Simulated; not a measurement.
What DFT gives for YbAs

```
Yb As
1.0
    -2.71143    6.26122    3.00656
     2.65297    0.00313    2.94184
     2.68479    3.13163   -0.02868
Yb As
2 2
Direct
  0.99853 0.98775 0.98221
  0.49737 0.49155 0.01646
  0.24704 0.74146 0.50986
  0.75776 0.27090 0.47463
```

Single point with PBEsol, non-collinear spin. Cutoff 420 eV, PAW datasets, 3×5×5 (shifted by 0, 0.5, 0.5 steps) k mesh, gaussian filling (width 0.0117 eV).

No atom carries over 0.3 μB, and the net moment is 0.53 μB a cell; the state need not be the lowest.

Metal or insulator?

It is a metal, with about 19 states/eV a cell as the mean within 0.25 eV of the Fermi level, mostly Yb f (85 %).

Describe some of the short contacts.

Yb–As at 2.60 Å: least valence density 0.41 e/Å³ and ELF 0.34 there. Both are smooth PAW fields, read partly inside the augmentation spheres.

What is the formation energy?

-1.01 eV an atom against the elements' usual phases (free molecules for gases, crystals otherwise, with no correction for O₂ or N₂), so it is bound against them; other compounds may still compete. Relaxing would lower it.

How is the charge shared?

Bader charges in e: Yb +1.42, As -1.42. In the mean Yb gives up most and As takes most.

Origin: a strained cell with displaced atoms, so it need not be a known compound. Caveats: the k mesh is coarse if the cell is a metal; f levels without a U or exact exchange are poorly placed.

Cost: the run behind this (4 atoms in its input) took 2.1 min (wall time) on 2 threads (processor not recorded). The program was a development build.
